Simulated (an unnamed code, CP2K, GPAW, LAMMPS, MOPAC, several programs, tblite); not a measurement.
**InP from cheap methods to r2SCAN**

Aim: run InP through methods of unlike cost and see what each gets.

Computed with LAMMPS, MOPAC, tblite, CP2K, GPAW, the unnamed code (versions at each run) (no spin polarisation, static lattice; gaps from single points on the cell relaxed beforehand with r²SCAN, unless a step's input says otherwise).

1 further run of the same task is left out (set aside as unsound or not needed).

## (1) The system as given

It takes space group P6_3mc (No. 186, hexagonal). The conventional cell has a = 4.170 Å, b = 4.170 Å, c = 6.845 Å, α = 90.00°, β = 90.00°, γ = 120.00°. In (site symmetry 3m) is surrounded by 4 P at 2.56 Å. P (site symmetry 3m) has 4 In at 2.56 Å as nearest neighbours.

Coordinates:

```xyz
4
Lattice="4.1703 0.0000 0.0000 -2.0851 3.6115 0.0000 0.0000 0.0000 6.8449" Properties=species:S:1:pos:R:3 pbc="T T T"
In    0.0000    2.4077    0.0017
In    2.0851    1.2038    3.4241
P     0.0000    2.4077    2.5651
P     2.0851    1.2038    5.9876
```

The structure type (wurtzite) is imposed and need not be the compound's stable one.

**Question.** The methods are InP.vashishta, PM6, PM7, GFN2-xTB (tblite), PBE/DZVP, PBE/single-zeta, PBE/SZV, coarse PBE, GLLB-SC, PBE, r2SCAN. What gap does r2SCAN give on this cell, and which other methods (full PBE left aside) come nearest to r2SCAN and farthest in gap, volume and bulk modulus?

| quantity | value |
| --- | --- |
| r2SCAN | gap 1.10 eV, 25.77 Å³/atom, B₀ 68 GPa |
| gap: nearest and farthest of the other methods | PBE/SZV (-0.26 eV), PM6 (+7.44 eV) |
| volume: nearest and farthest of the other methods | InP.vashishta (+0.3 %), PBE/SZV (+7.6 %) |
| bulk modulus: nearest and farthest of the other methods | InP.vashishta (-6 %), PBE/SZV (-15 %) |

**Reading.** Among the 8 methods compared for the gap (full PBE left aside), PBE/SZV is nearest to r2SCAN and PM6 farthest. Among the 3 methods compared for the volume (full PBE left aside), InP.vashishta is nearest to r2SCAN and PBE/SZV farthest. For the bulk modulus, of the 3 methods compared (full PBE left aside), InP.vashishta comes nearest to r2SCAN and PBE/SZV is farthest. A minimal basis or a coarse cutoff and mesh shifts results by its own error, so closeness to r2SCAN can be chance. Cluster runs see only the k-points that fold onto the zone centre, so their gaps can miss the band edges. GLLB-SC is compared with its derivative discontinuity added. No volume is given for PM6, PM7, GFN2-xTB (tblite), PBE/single-zeta, coarse PBE, which can hide a larger miss. CPU times on this cell: r2SCAN, 25 s. r2SCAN is a yardstick, not the truth: it usually gives gaps below the measured ones. Spin-orbit coupling is left out throughout.

Hardware for the timed runs behind this: 1 to 2 threads of Intel Xeon Platinum 8375C (Ice Lake). The hosts were shared, and the unnamed code was a development build.
